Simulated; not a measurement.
## YF₄: competing structures

Method: DFT PBE, scalar-relativistic, plane waves, PAW. Settings: cutoff 420 eV, Γ-centred meshes spaced at most about 0.3 Å⁻¹, and about 0.25 Å⁻¹ or finer for metals (2π included), Gaussian smearing. Spin is collinear in cells that carry moments; the others ran without spin or lost their moments.

The zero of energy is the elements' standard structures at the same level (F₂ as a molecule); no fitted shifts are applied.

Temperature and zero-point effects are left out. The comparison covers the computed candidates alone. No dispersion correction is applied, so the spacing and binding between layers, chains or molecules are poorly described (I4/mmm, Cmmm, P-3m1, F-43m), and this can change margins and order among such cells. Kohn–Sham gaps at this level usually fall short of measured ones. In F-43m an odd number of electrons in the primitive cell allows no gap without spin; a larger cell or a magnetic state could open one. A magnetic state wasn't ruled out in cells without spin, among them F-43m. Another magnetic order may lie lower.

Invented guesses were relaxed alike, and ends that match in structure, energy and magnetic state were merged. ΔE counts from the first row. Coordination counts F atoms around Y (those within 1.25 times the shortest such distance or 1.15 times the sum of covalent radii; a plus sign parts nearer from farther groups). The ends were matched against large subsets of the Crystallography Open Database and the Materials Project, so a missing match doesn't prove that a structure is unreported.

```csv
#,reached from,type and space group,atoms,Å³/atom,coordination,ΔE (meV/atom),gap on mesh (eV),moments,in databases
1,"SiF4 type (I-43m), changed on relaxing",Im-3m (No. 229),5,14.6,Y 8,0,0.00,"parallel, 0.3 μB",no match
2,SnF4 type (I4/mmm),I4/mmm (No. 139),5,17.4,Y 6,94,0.00,"parallel, 0.5 μB",no match
3,OsCl4 type (Cmmm),Cmmm (No. 65),5,20.7,Y 6,176,0.45,"parallel, 0.5 μB",no match
4,Co4H type (P-3m1),P-3m1 (No. 164),5,14.1,Y 6+6,327,0.00,"parallel, 0.4 μB",no match
5,random cell,F-43m (No. 216),5,38.2,Y 4,496,0.00,none,no match
6,Mn4N type (Pm-3m),Pm-3m (No. 221),5,12.9,Y 12+8,1387,0.00,"parallel, 0.7 μB",no match
```

The lowest: Space group Im-3m (No. 229), cubic, a = 5.266 Å. Around Y lie 8 F at 2.28 Å; F has 2 Y at 2.28 Å and 6 F at 2.63 Å. Its energy over the elements is −3.14 eV/atom. A negative formation energy is needed for stability but isn't enough: competing phases decide. An observed structure of this formula, if there is one, may be missing.

```cif
data_structure
_symmetry_space_group_name_H-M 'P 1'
_symmetry_Int_Tables_number 1
_cell_length_a 4.5605
_cell_length_b 4.5605
_cell_length_c 4.5605
_cell_angle_alpha 109.471
_cell_angle_beta 109.471
_cell_angle_gamma 109.471
_cell_volume 73.02
loop_
_atom_site_label
_atom_site_type_symbol
_atom_site_fract_x
_atom_site_fract_y
_atom_site_fract_z
_atom_site_occupancy
Y1 Y 0.00000 0.00000 0.00000 1
F1 F 0.50000 0.50000 0.50000 1
F2 F 0.50000 0.00000 0.00000 1
F3 F 0.00000 0.00000 0.50000 1
F4 F 0.00000 0.50000 0.00000 1
```

The second: Space group I4/mmm (No. 139), tetragonal, a = 4.337 Å, c = 9.273 Å. Y is surrounded by 6 F at 2.17–2.24 Å; F on a site of symmetry mmm has 2 Y at 2.17 Å; F on a site of symmetry 4mm is surrounded by 1 Y at 2.24 Å. Counting F atoms around Y, the first has Y 8 and the second has Y 6. Cells relaxed within their symmetry can be saddle points.

```xyz
5
Lattice="-2.1686 2.1686 4.6363 2.1686 -2.1686 4.6363 2.1686 2.1686 -4.6363" Properties=species:S:1:pos:R:3 pbc="T T T"
Y     0.0000    0.0000    0.0000
F     0.0000    2.1686    0.0000
F     2.1686    0.0000    0.0000
F     0.0000    0.0000    2.2422
F     0.0000    0.0000    7.0304
```

Some types were kept out of the candidates beforehand, so the set may lack a known form.
